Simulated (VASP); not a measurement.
# TaS2 in VASP: relaxation of cell and atoms with revPBE+D3(BJ)

Aim: the relaxation of cell and atoms of TaS2 with revPBE+D3(BJ).

All numbers are computed with VASP 6.6.1; they aren't measurements. Logs are shortened: lines on timing, memory, paths and dates and some standing lists are left out, and cuts for length are marked.

### Step 1. Starting point

The cell holds a sheet with vacuum, 3 atoms: a = 3.320 Å, b = 3.320 Å, c = 19.120 Å, α = 90.00°, β = 90.00°, γ = 120.00°.

The cell was built by a generator and needn't be a form met in nature.

### Step 2. Relaxation of cell and atoms, revPBE+D3(BJ)

File INCAR:

```
SYSTEM = TaS2
PREC = Accurate
ENCUT = 600
EDIFF = 1E-6
ISMEAR = 0
SIGMA = 0.08
LREAL = .False.
LASPH = .True.
NELM = 120
ALGO = Normal
ISIF = 3
LWAVE = .False.
LCHARG = .False.
GGA = RE
IVDW = 12
IBRION = 2
NSW = 40
EDIFFG = -0.005
LATTICE_CONSTRAINTS = .TRUE. .TRUE. .FALSE.
```

File KPOINTS:

```
Automatic mesh
0
Gamma
  12 12 1
  0 0 0
```

File POSCAR:

```
TaS2
1.0
    3.3200000000      0.0000000000      0.0000000000
   -1.6600000000      2.8752043400      0.0000000000
    0.0000000000      0.0000000000     19.1200000000
S Ta
2 1
Direct
    0.6666670000      0.3333330000      0.4184100400
    0.6666670000      0.3333330000      0.5815899600
    0.3333330000      0.6666670000      0.5000000000
```

Potentials or basis: VASP PAW PBE potentials, release 64 (S, Ta_pv).

Started as:

```console
cat potpaw_PBE.64/S/POTCAR potpaw_PBE.64/Ta_pv/POTCAR > POTCAR
mpirun -np 1 vasp_std > vasp.out
```

OUTCAR:

```text
SYSTEM = TaS2
   PREC = Accurate
   ENCUT = 600
   EDIFF = 1E-6
   ISMEAR = 0
   LREAL = .False.
   LASPH = .True.
   NELM = 120
   ISIF = 3
   GGA = RE
   IVDW = 12
   IBRION = 2
   NSW = 40
   EDIFFG = -0.005
 IVDW          = 12

 ion  position               nearest neighbor table
   1  0.667  0.333  0.418-   3 2.47   3 2.47   3 2.47
   2  0.667  0.333  0.582-   3 2.47   3 2.47   3 2.47
   3  0.333  0.667  0.500-   1 2.47   2 2.47   1 2.47   2 2.47   1 2.47   2 2.47

  LATTYP: Found a hexagonal cell.
 ALAT       =     3.3200000000
 C/A-ratio  =     5.7590361446

  Lattice vectors:

 A1 = (   3.3200000000,   0.0000000000,   0.0000000000)
 A2 = (  -1.6600000000,   2.8752043400,   0.0000000000)
 A3 = (   0.0000000000,   0.0000000000,  19.1200000000)

Analysis of symmetry for initial positions (statically):
=====================================================================
 Subroutine PRICEL returns:
 Original cell was already a primitive cell.

 Routine SETGRP: Setting up the symmetry group for a
 hexagonal supercell.

 Subroutine GETGRP returns: Found 12 space group operations
 (whereof 12 operations were pure point group operations)
 out of a pool of 24 trial point group operations.

The static configuration has the point symmetry D_3h.

Analysis of symmetry for dynamics (positions and initial velocities):
=====================================================================
 Subroutine PRICEL returns:
 Original cell was already a primitive cell.

 Routine SETGRP: Setting up the symmetry group for a
 hexagonal supercell.

 Subroutine GETGRP returns: Found 12 space group operations
 (whereof 12 operations were pure point group operations)
 out of a pool of 24 trial point group operations.

The dynamic configuration has the point symmetry D_3h.

 Subroutine INISYM returns: Found 12 space group operations
 (whereof 12 operations are pure point group operations),
 and found     1 'primitive' translations

----------------------------------------------------------------------------------------

                                     Primitive cell

  volume of cell :     182.5134

  direct lattice vectors                    reciprocal lattice vectors
     3.320000000  0.000000000  0.000000000     0.301204819  0.173900684  0.000000000
    -1.660000000  2.875204340  0.000000000     0.000000000  0.347801367  0.000000000
     0.000000000  0.000000000 19.120000000     0.000000000  0.000000000  0.052301255

  length of vectors
     3.320000000  3.320000000 19.120000000     0.347801367  0.347801367  0.052301255

  position of ions in fractional coordinates (direct lattice)
     0.666667000  0.333333000  0.418410040
     0.666667000  0.333333000  0.581589960
     0.333333000  0.666667000  0.500000000

  ion indices of the primitive-cell ions
   primitive index   ion index
                 1           1
                 2           2
                 3           3

----------------------------------------------------------------------------------------

 KPOINTS: Automatic mesh

Automatic generation of k-mesh.
 Grid dimensions read from file:
 generate k-points for:   12   12    1

 Generating k-lattice:

  Cartesian coordinates                     Fractional coordinates (reciprocal lattice)
     0.025100402  0.014491724  0.000000000     0.083333333  0.000000000  0.000000000
     0.000000000  0.028983447  0.000000000     0.000000000  0.083333333  0.000000000
     0.000000000  0.000000000  0.052301255     0.000000000  0.000000000  1.000000000

  Length of vectors
     0.028983447  0.028983447  0.052301255

  Shift w.r.t. Gamma in fractional coordinates (k-lattice)
     0.000000000  0.000000000  0.000000000

 Subroutine IBZKPT returns following result:
 ===========================================

 Found     19 irreducible k-points:

 Following reciprocal coordinates:
            Coordinates               Weight
  0.000000  0.000000  0.000000      1.000000
  0.083333  0.000000  0.000000      6.000000
  0.166667  0.000000  0.000000      6.000000
  0.250000  0.000000  0.000000      6.000000
  0.333333  0.000000  0.000000      6.000000
  0.416667  0.000000  0.000000      6.000000
[... 11 lines left out ...]
  0.333333  0.250000  0.000000     12.000000
  0.333333  0.333333  0.000000      2.000000
   k-points           NKPTS =     19   k-points in BZ     NKDIM =     19   number of bands    NBANDS=     15
   number of dos      NEDOS =    301   number of ions     NIONS =      3
   total plane-waves  NPLWV = 125440
   dimension x,y,z NGX =    28 NGY =   28 NGZ =  160
   dimension x,y,z NGXF=    56 NGYF=   56 NGZF=  320
   ions per type =               2   1
   NGX,Y,Z   is equivalent  to a cutoff of  14.02, 14.02, 13.91 a.u.
   NGXF,Y,Z  is equivalent  to a cutoff of  28.04, 28.04, 27.82 a.u.
 SYSTEM =  TaS2
   PREC   = accura    normal or accurate (medium, high low for compatibility)
   ISTART =      0    job   : 0-new  1-cont  2-samecut
   ICHARG =      2    charge: 1-file 2-atom 10-const
   ISPIN  =      1    spin polarized calculation?
   LNONCOLLINEAR =      F non collinear calculations
   LSORBIT =      F    spin-orbit coupling
   LASPH  =      T    aspherical Exc in radial PAW
   ENCUT  =  600.0 eV  44.10 Ry    6.64 a.u.   6.63  6.63 38.19*2*pi/ulx,y,z
   NELM   =    120;   NELMIN=  2; NELMDL= -5     # of ELM steps
   EDIFF  = 0.1E-05   stopping-criterion for ELM
   LREAL  =      F    real-space projection
   EDIFFG = -.5E-02   stopping-criterion for IOM
   NSW    =     40    number of steps for IOM
   IBRION =      2    ionic relax: 0-MD 1-quasi-New 2-CG
   NFREE  =      1    steps in history (QN), initial steepest desc. (CG)
   ISIF   =      3    stress and relaxation
   ISYM   =      2    0-nonsym 1-usesym 2-fastsym
   POTIM  = 0.5000    time-step for ionic-motion
   TEBEG  =    0.0;   TEEND  =   0.0 temperature during run
   PSTRESS=    0.0 pullay stress
   NELECT =      23.0000    total number of electrons
   NUPDOWN=      -1.0000    fix difference up-down
   EMIN   =  10.00;   EMAX   =-10.00  energy-range for DOS
   EFERMI =   0.00;   METHOD = LEGACY
   ISMEAR =     0;   SIGMA  =   0.08  broadening in eV -4-tet -1-fermi 0-gaus
   EFERMI_NEDOS =   21; number of points for ismear=-14 and -15
   IALGO  =     38    algorithm
   IMIX   =      4    mixing-type and parameters
     AMIX     =   0.40;   BMIX     =  1.00
     AMIX_MAG =   1.60;   BMIX_MAG =  1.00
  volume/ion in A,a.u.               =      60.84       410.55
  Fermi-wavevector in a.u.,A,eV,Ry     =   0.820766  1.551022  9.165652  0.673656
  Thomas-Fermi vector in A             =   1.931806
   LORBIT       =      0    0 simple, 1 ext, 2 COOP (PROOUT), +10 PAW based schemes
   GGA     = RE    functional components
   LHFCALC =     F    Hartree Fock is set to
   AEXX    =    0.0000 exact exchange contribution
   IVDW    =    12    specifies the selected vdW correction
   LEPSILON=     F    determine dielectric tensor
   LRPA    =     F    only Hartree local field effects (RPA)
 conjugate gradient relaxation of ions
 non-spin polarized calculation
 Gauss-broadening in eV      SIGMA  =   0.08
  energy-cutoff  :      600.00
  volume of cell :      182.51
 maximum number of plane-waves:      6151
 NGX is ok and might be reduce to    28
   NGX = 13   NGY = 13   NGZ = 77

--------------------------------------- Ionic step        1  -------------------------------------------

 number of electron      22.9999998 magnetization

 Free energy of the ion-electron system (eV)
  ---------------------------------------------------
  ext. energy  EPLUGINS =         0.00000000
  ---------------------------------------------------
  free energy    TOTEN  =       -22.27918220 eV

  energy without entropy =      -22.27232498  energy(sigma->0) =      -22.27575359

------------------------ aborting loop because EDIFF is reached ----------------------------------------

 Edisp (eV)   -1.70342

 E8    (eV) :    -1.2165

  FORCE on cell =-STRESS in cart. coord.  units (eV):
  Direction    XX          YY          ZZ          XY          YZ          ZX
  --------------------------------------------------------------------------------------
  -------------------------------------------------------------------------------------
  Total      -0.46292    -0.46292     0.36231     0.00000     0.00000     0.00000
  in kB      -4.06373    -4.06373     3.18050     0.00000     0.00000     0.00000
  external pressure =       -1.65 kB  Pullay stress =        0.00 kB

 VOLUME and BASIS-vectors are now :
 -----------------------------------------------------------------------------
  energy-cutoff  :      600.00
  volume of cell :      182.51
      direct lattice vectors                 reciprocal lattice vectors
     3.320000000  0.000000000  0.000000000     0.301204819  0.173900684  0.000000000
    -1.660000000  2.875204340  0.000000000     0.000000000  0.347801367  0.000000000
     0.000000000  0.000000000 19.120000000     0.000000000  0.000000000  0.052301255

 POSITION                                       TOTAL-FORCE (eV/Angst)
 -----------------------------------------------------------------------------------
      1.66000      0.95840      8.00000         0.000000     -0.000000     -0.121205
      1.66000      0.95840     11.12000         0.000000     -0.000000      0.121205
     -0.00000      1.91680      9.56000        -0.000000      0.000000      0.000000
 -----------------------------------------------------------------------------------
    total drift:                               -0.001261      0.000728      0.000000
[... 66 lines left out ...]
 VOLUME and BASIS-vectors are now :
 -----------------------------------------------------------------------------
  energy-cutoff  :      600.00
  volume of cell :      180.43
      direct lattice vectors                 reciprocal lattice vectors
     3.300958179  0.000000000  0.000000000     0.302942341  0.174903842  0.000000000
    -1.650479090  2.858713640  0.000000000     0.000000000  0.349807685  0.000000000
     0.000000000  0.000000000 19.120000000     0.000000000  0.000000000  0.052301255

 POSITION                                       TOTAL-FORCE (eV/Angst)
 -----------------------------------------------------------------------------------
      1.65048      0.95290      7.99549         0.000000     -0.000000     -0.148971
      1.65048      0.95290     11.12451        -0.000000     -0.000000      0.148971
     -0.00000      1.90581      9.56000        -0.000000      0.000000      0.000000
 -----------------------------------------------------------------------------------
    total drift:                               -0.001254      0.000724      0.000000

  FREE ENERGIE OF THE ION-ELECTRON SYSTEM (eV)
  ---------------------------------------------------
  free  energy   TOTEN  =       -23.9858235234 eV

  energy  without entropy=      -23.9793294835  energy(sigma->0) =      -23.98257650

--------------------------------------- Ionic step        4  -------------------------------------------

 number of electron      22.9999999 magnetization

 Free energy of the ion-electron system (eV)
  ---------------------------------------------------
  ext. energy  EPLUGINS =         0.00000000
  ---------------------------------------------------
  free energy    TOTEN  =       -22.26527606 eV

  energy without entropy =      -22.25896413  energy(sigma->0) =      -22.26212010

 E-fermi :  -2.3981     XC(G=0):  -3.8822

 val. band max:       -2.4026928888   @ k =   0.2500   0.0000   0.0000
 cond. band min:      -2.3314735342   @ k =   0.3333   0.1667   0.0000
 fundamental gap:      0.0712193546
 Fermi energy:        -2.3980931168

 k-point     1 :       0.0000    0.0000    0.0000
  band No.  band energies     occupation
      1     -36.9156      2.00000
      2     -36.7874      2.00000
      3     -36.7874      2.00000
      4     -16.4820      2.00000
      5     -14.9339      2.00000
      6      -8.0615      2.00000
      7      -4.7498      2.00000
      8      -4.7498      2.00000
      9      -4.0276      2.00000
     10      -3.6177      2.00000
     11      -3.6176      2.00000
     12      -1.4460      0.00000
     13       0.9482      0.00000
     14       0.9482      0.00000
     15       0.9952      0.00000

 k-point     2 :       0.0833    0.0000    0.0000
  band No.  band energies     occupation
      1     -36.9114      2.00000
      2     -36.8100      2.00000
      3     -36.7925      2.00000
      4     -16.3807      2.00000
      5     -14.9024      2.00000
      6      -7.9380      2.00000
      7      -5.0581      2.00000
      8      -4.6599      2.00000
      9      -4.3769      2.00000
     10      -3.7816      2.00000
     11      -3.4873      2.00000
     12      -1.5346      0.00000
     13       0.8110      0.00000
     14       0.9018      0.00000
     15       0.9321      0.00000
[... 321 lines left out ...]
 VOLUME and BASIS-vectors are now :
 -----------------------------------------------------------------------------
  energy-cutoff  :      600.00
  volume of cell :      180.27
      direct lattice vectors                 reciprocal lattice vectors
     3.299576889  0.000000000  0.000000000     0.303069161  0.174977062  0.000000000
    -1.649788444  2.857517407  0.000000000     0.000000000  0.349954124  0.000000000
     0.000000000  0.000000000 19.120000000     0.000000000  0.000000000  0.052301255

 POSITION                                       TOTAL-FORCE (eV/Angst)
 -----------------------------------------------------------------------------------
      1.64979      0.95250      7.98688         0.000000     -0.000000      0.000476
      1.64979      0.95250     11.13312         0.000000     -0.000000     -0.000476
     -0.00000      1.90501      9.56000        -0.000000      0.000000      0.000000
 -----------------------------------------------------------------------------------
    total drift:                               -0.001254      0.000724      0.000000

  FREE ENERGIE OF THE ION-ELECTRON SYSTEM (eV)
  ---------------------------------------------------
  free  energy   TOTEN  =       -23.9870464005 eV

  energy  without entropy=      -23.9807344699  energy(sigma->0) =      -23.98389044

 reached required accuracy - stopping structural energy minimisation
```

Wall time 2.8 min (1 thread of AMD EPYC 9R45 (Zen 5), shared host); peak memory 0.38 GiB.

What came out:

| Property | Result |
| --- | --- |
| Free energy | -23.9870 eV |
| Relaxed volume | 60.09 Å³/atom |
| Relaxed cell | a = 3.300 Å, b = 3.300 Å, c = 19.120 Å, α = 90.00°, β = 90.00°, γ = 120.00° |
| Space group after relaxing (to 0.05 Å) | P-6m2 (No. 187) |
| Energy gained by relaxing | 1.5 meV/atom |
| Ionic steps | 4 |
| Band gap on the k mesh | none (metal or under the smearing width) |
| Dispersion energy per atom | -0.574 eV |

Step by step:
```tsv
step	energy change (eV)	largest force (eV/Å)	pressure (GPa)	volume (Å³)
1	0.0000	0.1212	-0.16	182.51
2	-0.0029	0.1573	0.32	179.81
3	-0.0032	0.1490	0.20	180.43
4	-0.0044	0.0005	0.00	180.27
```

Final structure:
```
S Ta
1.0
     3.29958    0.00000    0.00000
    -1.64979    2.85752    0.00000
     0.00000    0.00000   19.12000
S Ta
2 1
Cartesian
  1.6498 0.9525 7.9869
  1.6498 0.9525 11.1331
  0.0000 1.9050 9.5600
```

Caveat: the PAW data sets were made with another functional, which shifts forces and pressure a little. The run has no spin-orbit coupling, so splittings on Ta are missing.
